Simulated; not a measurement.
Magnetic orders of a TiZn3N3 cell

All numbers below come from DFT PBE, scalar-relativistic, plane waves, PAW. Cutoff 420 eV, Γ-centred meshes of about 0.25 Å⁻¹ or finer for metals and 0.3 Å⁻¹ for insulators (2π included), Gaussian smearing. Collinear spin where magnetic atoms keep a moment.

The cell below was relaxed from parallel moments. Cell and atoms were then relaxed again from each of the other starts listed; signs follow the order of the atoms, and wave vectors are in units of this cell's reciprocal vectors.

```yaml
crystal:
  lattice:
    - [3.28033, 0.00000, 0.00000]
    - [-1.64017, 2.84085, 0.00000]
    - [0.00000, 0.00000, 16.99470]
  atoms:
    - { symbol: Ti, position: [0.00000, 0.00000, 0.50000] }
    - { symbol: Ti, position: [0.00000, 0.00000, 0.00000] }
    - { symbol: Zn, position: [0.66667, 0.33333, 0.25000] }
    - { symbol: Zn, position: [0.33333, 0.66667, 0.37267] }
    - { symbol: Zn, position: [0.33333, 0.66667, 0.12733] }
    - { symbol: Zn, position: [0.33333, 0.66667, 0.75000] }
    - { symbol: Zn, position: [0.66667, 0.33333, 0.87267] }
    - { symbol: Zn, position: [0.66667, 0.33333, 0.62733] }
    - { symbol: N, position: [0.33333, 0.66667, 0.25000] }
    - { symbol: N, position: [0.66667, 0.33333, 0.07052] }
    - { symbol: N, position: [0.66667, 0.33333, 0.42948] }
    - { symbol: N, position: [0.66667, 0.33333, 0.75000] }
    - { symbol: N, position: [0.33333, 0.66667, 0.57052] }
    - { symbol: N, position: [0.33333, 0.66667, 0.92948] }
```

A. parallel moments
B. no spin polarisation
C. opposed moments in the cell: ↑ ↓ · · · · · · · · · · · ·

Task: Rank the orders by energy.

Result: A (ferromagnetic moments up to 0.7 μB) is level with C within the noise.

```csv
start,ends with,ΔE (meV/atom),largest site moment (μB),net moment (μB/atom),V (Å³/atom),gap on mesh (eV),group
A,ferromagnetic,0,0.65,0.14,11.31,0.00,P6_3/mmc
C,opposed,0,0.65,0.00,11.31,0.00,P6_3/mmc
B,no moments,5,0.00,0.00,11.29,0.00,P6_3/mmc
```

Only these collinear orders were computed.

For metals, differences of a few meV/atom aren't resolved.

Run times: 3 of the runs behind this (PBE cell relaxation; inputs of 14 atoms) took 5.5 to 13 min of wall time each, on one thread of Intel Xeon at 2.5 GHz (Skylake/Cascade Lake). Launch command: `dft run input.yaml --threads 1 --pin off --max-ram 2560MiB --backend cpu --events-out ev --progress --plain --runs-dir out`. The hosts were shared with other jobs. The program was a development build.
